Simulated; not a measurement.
WSe2 (3R-MoS2 type) at its r2SCAN+rVV10 geometry, run in a plane-wave code at 3 levels of theory. The cell comes from a prototype generator: it can be a known phase or a hypothetical one. Spin polarisation is off.

The LDA input:
```yaml
crystal:
  lattice:
    - [1.6510739551, 0.9532479924, 6.579647969]
    - [-1.6510739551, 0.9532479924, 6.579647969]
    - [0.0, -1.9064959848, 6.579647969]
  atoms:
    - { symbol: W, position: [-1.83143e-05, -1.83143e-05, -1.83143e-05] }
    - { symbol: Se, position: [0.4176504313, 0.4176504313, 0.4176504313] }
    - { symbol: Se, position: [0.2490345496, 0.2490345496, 0.2490345496] }
kpoints:
  mp_grid: { grid: [10, 10, 10] }
  band_path:
    path:
      - [0.0, 0.0, 0.0]
      - [-0.5, -0.5, -0.5]
      - [-0.5, -0.1806598081, -0.8193401919]
      - [-0.1806598081, 0.1806598081, -0.5]
      - [0.0, 0.0, -0.5]
      - [0.0, 0.340329904, -0.340329904]
      - [-0.340329904, 0.0, -0.659670096]
      - [-0.5, 0.0, -0.5]
      - [0.0, 0.182292, -0.184896]
      - [-0.1625938273, 0.1625938273, -0.5]
    npoints: 1
hamiltonian:
  xc: lda
scf:
  occupations: { method: fixed }
  n_extra_bands: 4
output:
  forces: true
  stress: true
  eigenvalues: true
  write_density: true
  write_potential: true
  elf: true
  volumetric_format: npy
```

Main results, then, where recorded, the levels near the gap in eV from the Fermi energy (columns number the bands from 0), one row a point of the path (Γ, T, H₂, H₀, L, S₀, S₂, F, Γ–S₀ (0.54), H₀–L (0.10)):
```
Crystal: 3 atoms, lattice volume = 62.134 Å³
Symmetry: 6 space group operations
Space group: R3m (ITA 160)
```
```
Basis set: ecut = 420 eV, 1239 PW (Γ), FFT grids on a1−a2, a2, −a2+a3
Bands: 27, of which v1, the nominal top of the filled ones, is band 23 counted from 1 (22 counted from 0)
k-points: 116 of 1000 (time reversal used)
Free energy (F): -20898.146234 eV
Fermi energy:    12.236905 eV
--- Forces (eV/Å), atoms counted from 1 ---
  atom   1  W       0.00000      0.00000      0.00049
  atom   2  Se      0.00000      0.00000    -0.27227
  atom   3  Se      0.00000      0.00000      0.27180
--- Stress (GPa, compression-positive) ---
       -4.519604       0.000000       0.000000
        0.000000      -4.519604       0.000000
        0.000000       0.000000      -3.377415
  P = ⅓ Tr σ = -4.1389 GPa (-41.389 kbar)
```
```tsv
band_20	band_21	band_22	band_23	band_24	band_25
-1.585	-1.133	-1.061	2.577	2.577	2.897
-1.555	-1.555	0.000	2.678	2.678	2.762
-3.630	-2.600	-0.343	1.275	2.395	3.269
-3.630	-2.600	-0.343	1.275	2.395	3.269
-2.175	-1.373	-1.142	2.077	2.297	3.411
-3.581	-2.631	-0.327	1.246	2.404	3.231
-3.581	-2.631	-0.327	1.246	2.404	3.231
-2.730	-1.342	-1.215	2.042	2.460	3.070
-2.484	-1.503	-1.063	1.001	2.155	2.667
-3.564	-2.630	-0.332	1.241	2.373	3.211
```

With LDA the valence top lies at T and the conduction bottom at Γ–S₀ (0.54 of the way from Γ), 1.00 eV higher; the smallest vertical gap, at H₀–L (0.10 of the way from H₀), is 1.57 eV.

r2SCAN. Against the first input these blocks differ (the band path and keys that only write files left aside):
```yaml
hamiltonian:
  xc: r2scan
```

```
Basis set: ecut = 500 eV, 1541 PW (Γ), FFT grids on a1−a3, a2−a3, a3
Bands: 27, of which v1, the nominal top of the filled ones, is band 23 counted from 1 (22 counted from 0)
k-points: 116 of 1000 (time reversal used)
Free energy (F): -21355.373341 eV
Fermi energy:    12.402880 eV
--- Forces (eV/Å), atoms counted from 1 ---
  atom   1  W       0.00000      0.00000      0.00070
  atom   2  Se      0.00000      0.00000    -0.03947
  atom   3  Se      0.00000      0.00000      0.03877
--- Stress (GPa, compression-positive) ---
        1.346799       0.000000       0.000000
        0.000000       1.346799       0.000000
        0.000000       0.000000       1.193705
  P = ⅓ Tr σ = 1.2958 GPa (12.958 kbar)
```
```tsv
band_20	band_21	band_22	band_23	band_24	band_25
-1.711	-1.307	-1.060	2.714	2.714	3.011
-1.679	-1.679	0.000	2.813	2.813	2.876
-3.853	-2.803	-0.358	1.389	2.629	3.476
-3.853	-2.803	-0.358	1.389	2.629	3.476
-2.360	-1.468	-1.322	2.228	2.476	3.799
-3.807	-2.832	-0.341	1.359	2.635	3.444
-3.807	-2.832	-0.341	1.359	2.635	3.444
-2.917	-1.521	-1.316	2.192	2.637	3.427
-2.654	-1.672	-1.134	1.180	2.310	2.888
-3.789	-2.831	-0.345	1.353	2.607	3.420
```

r2SCAN gives an indirect gap of 1.18 eV, from T to Γ–S₀ (0.54 of the way from Γ); the least direct gap is 1.70 eV at H₀–L (0.10 of the way from H₀). The mean pressure at these positions is +1.30 GPa, compression counted positive.

Problem. In the first input these blocks are replaced (the band path and keys that only write files left aside):
```yaml
kpoints:
  mp_grid: { grid: [6, 6, 6] }
hamiltonian:
  xc: pbe0
```
What comes out?

Solution.
```
Basis set: ecut = 420 eV, 1239 PW (Γ), FFT grids on a1−a3, a2−a3, a3
Bands: 27, of which v1, the nominal top of the filled ones, is band 23 counted from 1 (22 counted from 0)
k-points: 32 of 216 (time reversal used)
hybrid outer 1: dexx = +1.515e-2 eV, tail = 1.28e-4 eV
hybrid outer 2: dexx = +2.293e-6 eV, tail = 7.06e-8 eV, Δε = 2.63e-3 eV, ΔF = 1.15e-2 eV/Å
hybrid outer 3: dexx = +6.228e-10 eV, tail = 3.95e-10 eV, Δε = 6.13e-5 eV, ΔF = 1.84e-4 eV/Å
Free energy (F): -21325.984436 eV
Fermi energy:    11.918306 eV
--- Forces (eV/Å), atoms counted from 1 ---
  atom   1  W       0.00000      0.00000      0.00328
  atom   2  Se      0.00000      0.00000    -0.23165
  atom   3  Se      0.00000      0.00000      0.22838
--- Stress (GPa, compression-positive) ---
       -1.322462       0.000000       0.000000
        0.000000      -1.322462       0.000000
        0.000000       0.000000      -0.083981
  P = ⅓ Tr σ = -0.9096 GPa (-9.096 kbar)
```
```tsv
band_20	band_21	band_22	band_23	band_24	band_25
-1.808	-1.448	-1.192	3.905	3.905	4.254
-1.771	-1.771	0.000	4.017	4.017	4.091
-4.204	-3.067	-0.345	2.402	3.786	4.747
-4.204	-3.067	-0.345	2.402	3.786	4.747
-2.587	-1.660	-1.425	3.418	3.677	4.944
-4.154	-3.098	-0.327	2.371	3.794	4.705
-4.154	-3.098	-0.327	2.371	3.794	4.705
-3.200	-1.638	-1.498	3.376	3.865	4.559
-2.915	-1.844	-1.252	2.193	3.505	4.080
-4.134	-3.097	-0.331	2.365	3.762	4.681
```
PBE0 gives an indirect gap of 2.19 eV, from T to Γ–S₀ (0.54 of the way from Γ); the least direct gap is 2.69 eV at H₀–L (0.08 of the way from H₀). The mean pressure at these positions is -0.9 GPa, compression counted positive. (The program warns that its thresholds are loose for a hybrid's stress.)

Small level splittings and stresses of the hybrids carry the error of their coarser meshes.

Totals of different functionals can't be compared.

No spin-orbit coupling is included; it can move band edges with weight on the heavy atoms by tenths of an eV.

Timing: 6 timed runs behind this (inputs of 3 atoms) took 14 s to 5.1 min of wall time each (median 37 s), on 2 threads of Arm Neoverse V1. Of these: PBE band structure, 14 s; LDA single point, 16 s; r2SCAN single point, 28 s; r2SCAN+rVV10 relaxation, 1.9 min; PBE0 single point, 5.1 min. Launch command: `dft run input.yaml --threads 2 --pin off --max-ram 2211MiB --backend cpu --events-out ev --progress --plain --runs-dir out`. Each time covers all that its run computed. The hosts were shared, and the program was a development build.
